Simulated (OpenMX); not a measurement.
Crystal: TePt.

```
Pt Te
1.0
     3.95488    0.00000    0.00000
    -1.97744    3.42502    0.00000
     0.00000    0.00000    3.85976
Pt Te
1 1
Cartesian
  0.0000 0.0000 0.0000
  1.9774 1.1417 1.9299
```

Measurements of this composition are mostly on another form, of space group No. 166.

Base run:

| Quantity | Value |
| --- | --- |
| Program | OpenMX 3.8.5 |
| Functional | PBE |
| Dispersion | D3(BJ) |
| Potentials or basis | OpenMX 2013 PBE set, Pt7.0-s3p2d2f1, Te7.0-s3p2d2f1, grid cutoff 500 Ry |
| k mesh | 7 × 7 × 5 |
| Occupations | fermi-dirac, width 0.05 eV |
| Spin | no spin polarisation |

Its results: band gap on the k mesh none (metal or under the smearing width); pressure -10.6 GPa; largest force 0.005 eV/Å.

**Question.** After a change of settings the same cell gave: band gap on the k mesh none (metal or under the smearing width); pressure -13.6 GPa; largest force 0.005 eV/Å. Which change was it?
A. dispersion from D3(BJ) to none
B. dispersion from D3(BJ) to D4
C. dispersion from D3(BJ) to D3

**Answer.** B.

Caveats: the basis of atomic orbitals isn't converged, which shifts pressures, moduli and gaps; pairwise dispersion overbinds metals, which lowers pressure and volume.

Wall time of the runs with 2 atoms in the input: PBE+D4 single point, 2.6 min; PBE+D3(BJ) single point, 2.7 min; PBE+D3 single point, 2.7 min; PBE single point, 2.8 min. They ran on one thread of Intel Xeon Platinum 8488C (Sapphire Rapids). Each time covers all that its run computed. The hosts were shared with other jobs, which can slow a run.
